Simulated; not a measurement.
# Relaxation: BaO

The command:

```bash
dft run input.yaml --threads 2 --pin off --max-ram 3584MiB --backend cpu --events-out ev --progress --plain --runs-dir out
```

The input file (plane waves):

```yaml
crystal:
  lattice:
    - [2.409052, 4.172599, 0.0]
    - [-2.409052, 4.172599, 0.0]
    - [0.0, 0.0, 5.163955]
  atoms:
    - { symbol: O, position: [0.0, 0.0, 0.0] }
    - { symbol: O, position: [0.0, 0.0, 0.5] }
    - { symbol: Ba, position: [0.3333, 0.3334, 0.25] }
    - { symbol: Ba, position: [0.6666, 0.6667, 0.75] }
  symmetry: { tolerance: 0.0003 }
kpoints:
  mp_grid: { grid: [6, 6, 5], shift: [0, 0, 0] }
magnetization:
  spin_polarized: false
scf:
  occupations: { method: cold, width: 0.0369 }
  lower_state_search: "off"
hamiltonian:
  pseudopotentials: { kind: paw }
  xc: r2scan
basis:
  ecutwfc: 500
  fft_grid_basis: typed
relax:
  max_steps: 40
  cell: { p_target: 0.0 }
  f_tol: 0.03
output:
  forces: true
  stress: true
  eigenvalues: true
  bader: true
  populations: true
  elf: true
  write_potential: true
  volumetric_format: npy
  dos:
    e_range: [-12, 8]
    de: 0.05
    projected: { site_lists: { Ba: [Ba], O: [O] } }
  write_density: true
checkpoint:
  read: saved_state
```

Origin of the cell: a known structure type with other elements, at an estimated volume, so it need not be a known compound.

The saved state is a converged single point of the same cell.

Excerpt of the output:

```
SCF iter   1: F=—  HF=-13066.784473 eV  Δρ=4.25e-3  dr2=2.22e-2  dr2_τ=9.81e-3
SCF iter   2: F=—  HF=-13066.807806 eV  S|Δr|=    0.00e0  Δρ=2.37e-3  dr2=3.48e-3  dr2_τ=1.27e-3
SCF iter   3: F=—  HF=-13066.807678 eV  S|Δr|=    0.00e0  Δρ=1.10e-3  dr2=1.49e-3  dr2_τ=4.47e-5
SCF iter   4: F=—  HF=-13066.807579 eV  S|Δr|=    0.00e0  Δρ=2.99e-4  dr2=1.03e-4  dr2_τ=1.10e-5
SCF iter   5: F=—  HF=-13066.807647 eV  S|Δr|=    0.00e0  Δρ=1.96e-4  dr2=6.97e-5  dr2_τ=1.96e-6
SCF iter   6: F=—  HF=-13066.807647 eV  S|Δr|=    0.00e0  Δρ=4.66e-5  dr2=3.47e-6  dr2_τ=4.50e-8
SCF iter   7: F=-13066.807647 eV  HF=-13066.807647 eV  S|Δr|=    0.00e0  Δρ=5.77e-6  dr2=3.43e-8  dr2_τ=5.36e-10
relax step   1: F+E_penalty+E_count = -13066.807647 eV  Δ(F+E_penalty+E_count) = +0.000e0 eV  max|allowed force component| = 1.272e-17 eV/Å  Δτ_max = 0.0000 Å  P = -9.838 GPa  Ω = 103.816 Å³ […]
relax step   2: F+E_penalty+E_count = -13068.157689 eV  Δ(F+E_penalty+E_count) = -1.350e0 eV  max|allowed force component| = 1.619e-17 eV/Å  Δτ_max = 0.0000 Å  P = -8.080 GPa  Ω = 96.253 Å³ […]
relax step   3: F+E_penalty+E_count = -13069.665175 eV  Δ(F+E_penalty+E_count) = -1.507e0 eV  max|allowed force component| = 2.082e-17 eV/Å  Δτ_max = 0.0000 Å  P = -5.521 GPa  Ω = 90.010 Å³ […]
relax step   4: F+E_penalty+E_count = -13070.840272 eV  Δ(F+E_penalty+E_count) = -1.175e0 eV  max|allowed force component| = 3.469e-18 eV/Å  Δτ_max = 0.0000 Å  P = -2.192 GPa  Ω = 84.713 Å³ […]
relax step   5: F+E_penalty+E_count = -13071.462480 eV  Δ(F+E_penalty+E_count) = -6.222e-1 eV  max|allowed force component| = 1.156e-18 eV/Å  Δτ_max = 0.0000 Å  P = +0.904 GPa  Ω = 81.265 Å³ […]
relax step   6: F+E_penalty+E_count = -13071.734976 eV  Δ(F+E_penalty+E_count) = -2.725e-1 eV  max|allowed force component| = 2.024e-18 eV/Å  Δτ_max = 0.0000 Å  P = +2.595 GPa  Ω = 79.540 Å³ […]
relax step   7: F+E_penalty+E_count = -13071.821019 eV  Δ(F+E_penalty+E_count) = -8.604e-2 eV  max|allowed force component| = 1.156e-18 eV/Å  Δτ_max = 0.0000 Å  P = +1.204 GPa  Ω = 80.471 Å³ […]
relax step   8: F+E_penalty+E_count = -13071.824795 eV  Δ(F+E_penalty+E_count) = -3.776e-3 eV  max|allowed force component| = 2.241e-18 eV/Å  Δτ_max = 0.0000 Å  P = -0.401 GPa  Ω = 82.056 Å³ […]
relax step   9: F+E_penalty+E_count = -13071.825423 eV  Δ(F+E_penalty+E_count) = -6.275e-4 eV  max|allowed force component| = 4.337e-19 eV/Å  Δτ_max = 0.0000 Å  P = -0.013 GPa  Ω = 81.640 Å³ […]
relax step  10: F+E_penalty+E_count = -13071.859564 eV  Δ(F+E_penalty+E_count) = -3.414e-2 eV  max|allowed force component| = 3.614e-19 eV/Å  Δτ_max = 0.0000 Å  P = +0.558 GPa  Ω = 81.640 Å³  stress off target by 1.61e0 GPa […]
relax step  11: F+E_penalty+E_count = -13071.863587 eV  Δ(F+E_penalty+E_count) = -4.023e-3 eV  max|allowed force component| = 8.312e-19 eV/Å  Δτ_max = 0.0000 Å  P = +0.084 GPa  Ω = 82.089 Å³ […]
relax step  12: F+E_penalty+E_count = -13071.863642 eV  Δ(F+E_penalty+E_count) = -5.572e-5 eV  max|allowed force component| = 9.396e-19 eV/Å  Δτ_max = 0.0000 Å  P = +0.000 GPa  Ω = 82.172 Å³ […]
relax step  13: F+E_penalty+E_count = -13071.863710 eV  Δ(F+E_penalty+E_count) = -6.793e-5 eV  max|allowed force component| = 5.782e-19 eV/Å  Δτ_max = 0.0000 Å  P = -0.001 GPa  Ω = 82.172 Å³  stress off target by 1.93e-3 GPa […]
SCF 13 converged in 5 iterations: F = -13071.863710 eV  dr2 = 2.46e-11
basis re-selected at this cell: Δ(F+E_penalty+E_count) = -6.793e-5 eV, ΔP = -0.001 GPa vs the last step (what re-selecting the basis moved, of the pressure what is left beyond the Pulay corre […]
SCF converged after 5 iterations
Stability not checked: this state was not tested for a lower state beside it, because cold or Methfessel-Paxton smearing, or corrected tetrahedra, fill the levels in a way that the test cannot read (fill_not_monotonic; […]
Free energy (F): -13071.863710 eV
Harris-Foulkes:  -13071.863710 eV  (|F-HF|=4.37e-11)
Internal energy: -13071.863710 eV  (E = F + TS)
E sigma→0 (E₀):  -13071.863710 eV
Fermi energy:    10.240098 eV
--- Per-component energies (eV) ---
  E_band       = -34.725843
  E_kinetic    = 693.047325
  E_local      = -1101.770877  (includes V_loc(G=0)·N_el)
  E_nonlocal   = 206.546477
  E_hartree    = 397.534845
  E_xc         = -465.393071
  E_vxc        = -513.041963  (∫ρ·V_xc dr)
  E_paw        = -10822.210350  (= ΣΔE_a)
  E_vpaw       = -143.134312  (= ΣTr[D̂ρ^β])
  E_aug_tail   = 0.001954  (compensation charges beyond the density's cutoff)
  E_vtau       = 28.555717  (kinetic-family band-sum trace: ∫τ·v_τ [+ j·A + Jᵃ·Aᵃ] dr)
  E_ewald      = -1979.696963
  E_core_change = 0.076950  (= ΣΔE_core)
  E_smearing   = -0.000000  (= −TS)
  Σ components = -13071.863710   (vs F -13071.863710, Δ=0.00e0)
--- Forces (eV/Å), atoms counted from 1 ---
  atom   1  O     -0.000000     0.000000     0.000000
  atom   2  O     -0.000000    -0.000000     0.000000
  atom   3  Ba    -0.000000     0.000000     0.000000
  atom   4  Ba     0.000000     0.000000    -0.000000
  max |Σ_I F_I| component: 1.45e-19 eV/Å
--- Stress (GPa, compression-positive) ---
       -0.000014      -0.000000       0.000000
        0.000000      -0.000014      -0.000000
        0.000000      -0.000000      -0.001926
  P = ⅓ Tr σ = -0.0007 GPa (-0.007 kbar)
--- Relaxed structure (11 steps of the walk, 11 accepted, 2 SCFs on fresh bases) ---
  F+E_penalty+E_count = -13071.863710 eV   max|allowed force component| = 5.782e-19 eV/Å   (the final SCF, on the basis selected at the relaxed cell)
  cell:  # Å, volume = 82.1717 Å³
    - [1.893406, 3.279475, 0.0]
    - [-1.893406, 3.279475, 0.0]
    - [0.0, 0.0, 6.616739]
  atoms:
    - { symbol: O, position: [3.469e-17, 8.477e-18, 0.0] }
    - { symbol: O, position: [3.469e-17, 8.477e-18, 0.500000] }
    - { symbol: Ba, position: [0.333333, 0.333333, 0.250000] }
    - { symbol: Ba, position: [0.666667, 0.666667, 0.750000] }
--- Löwdin populations: 4 sites ---
  site symbol       q [e]
     0      O      7.3686
     1      O      7.3686
     2     Ba      8.2578
     3     Ba      8.2578
  spilling = 0.023349 (of n_electrons = 32.000000)
--- Bader charges: 4 sites ---
  site symbol  charge [e]  shift [e]
     0      O     -1.4615     0.0000
     1      O     -1.4615     0.0000
     2     Ba      1.4615     0.0000
     3     Ba      1.4615     0.0000
  estimated error of the sums over rays = 2.1e-4 e
```

The starting structure.

Space group P6_3/mmc (No. 194); the run's cell has a = 4.818 Å, b = 4.818 Å, c = 5.164 Å, α = 90.00°, β = 90.00°, γ = 60.00°. Shortest distances: O–O 2.58 Å, Ba–O 3.07 Å.

The relaxed structure.

Space group P6_3/mmc (No. 194); the run's cell has a = 3.787 Å, b = 3.787 Å, c = 6.617 Å, α = 90.00°, β = 90.00°, γ = 60.00°. Shortest distances: Ba–O 2.74 Å, O–O 3.31 Å.

| Quantity | Value |
| --- | --- |
| Free energy lowered by | 1264.0 meV/atom |
| Volume change | -20.85 % |
| Final pressure | 0.00 GPa |
| Relaxation steps listed | 13 |
| Formation energy (elements under the same functional, gases as molecules, uncorrected) | -2.745 eV/atom |
| Gap on the mesh | 2.90 eV |

Caveats: the relaxation held the start's symmetry, so the end may be a saddle point.

Time: 120 s of wall time on 2 CPU thread(s) of a shared host, from a saved density.
